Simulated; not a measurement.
# Structure optimisation: titanium, fcc

These are results of an electronic-structure code, DFT, r2SCAN, plane waves (500 eV) with PAW, scalar-relativistic, not measurements. (PAW data from PBE, frozen cores regenerated.)

k-point mesh 13×13×13, Fermi-Dirac smearing 0.1 eV, no spin polarisation. Cell and atoms relax.

Starting structure:

```
Ti
1.0
     0.00000    2.06683    2.06683
     2.06683    0.00000    2.06683
     2.06683    2.06683    0.00000
Ti
1
Cartesian
  0.0000 0.0000 0.0000
```

Q: The pressure at the start is -1.7 GPa. By how much does the volume change?

A: From 17.66 to 17.39 Å³ per atom, -1.5 %. The final cell has a = 4.113 Å.

Q: How much energy does the relaxation gain?

A: 1.5 meV per atom.

Path of the relaxation (the plane waves are chosen anew near the end, which can shift the energy a little):

```
step  E − E(final) (meV/atom)  V (Å³/atom)  P (GPa)  max force (eV/Å)
   0                     1.46       17.658    -1.68             0.000
   1                    -0.15       17.391    -0.03             0.000
   2                     0.00       17.391    -0.04             0.000
```

Run time: the r2SCAN relaxation behind this took 17 s on one thread of Intel Xeon Platinum 8259CL (Skylake/Cascade Lake). Launch command: `dft run input.yaml --threads 1 --pin off --max-ram 3584MiB --backend cpu --events-out ev --progress --plain --runs-dir out`. The host was shared, so the time is rough. The program was a development build.
